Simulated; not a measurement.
An input (plane waves, PAW) for TiTe in the NiAs-type structure that has something wrong with it:

```yaml
crystal:
  lattice:
    - [4.254754490908, 2.886758767104e-11, 0.0]
    - [-2.127377245479, 3.684725475978, 0.0]
    - [0.0, 0.0, 5.9118166144]
  atoms:
    - { symbol: ti, position: [0.0, 0.0, 0.0], spin: 2.0 }
    - { symbol: Ti, position: [0.0, 0.0, 0.5], spin: 2.0 }
    - { symbol: Te, position: [0.3333333333333, 0.6666666666667, 0.25] }
    - { symbol: Te, position: [0.6666666666667, 0.3333333333333, 0.75] }
basis:
  ecutwfc: 420
  ecutrho_ratio: 4
kpoints:
  mp_grid: { grid: [10, 10, 6] }
hamiltonian:
  xc: pbe
scf:
  occupations: { method: gaussian, width: 0.05 }
  max_iter: 80
output:
  forces: true
  stress: true
magnetization:
  spin_polarized: true
```

Launched as:
```sh
dft run input.yaml --threads 2 --pin off --max-ram 2662MiB --backend cpu --events-out ev --progress --plain --runs-dir out
```

**Question.** What is wrong with it?

**Answer.** An unknown element. Against the sound input: crystal.atoms[0].symbol: "Ti" → "ti" (the cap on iterations is only a precaution).

What the program printed:

```
Error: YAML parse error: error: line 7 column 17: `ti` is not an element symbol (H … Og, case-exact)
```

The input was refused before any iteration. It ran for 0.02 s on 2 threads of Arm Neoverse V2, on a shared host, peak memory 0.02 GiB. The run before the change (PBE, 420 eV, 10×10×6 mesh) gave:

| run | P (GPa) | gap on the mesh (eV) | cell moment (μB) | largest force component (eV/Å) |
| --- | --- | --- | --- | --- |
| sound | 0.0 | metal | 2.34 | 0.000 |

The two runs also differ in their start: the sound one had the moments 1.03, 1.03, 0.00, 0.00 μB typed, and went on from the state of an earlier run.

The Crystallography Open Database holds a cell of this formula and space group, from which this one stands far in volume, proportions or bonds. The database's entry of this formula in the relaxed cell's space group, P6_3/mmc, has axes of 3.834 × 3.834 × 6.390 Å and 20.34 Å³/atom (1963), the relaxed one 4.255 × 4.255 × 5.912 Å and 23.17.

Of that run: The run wasn't fully tested for a lower electronic state. The moments were started parallel, and the real magnetic order may be another.
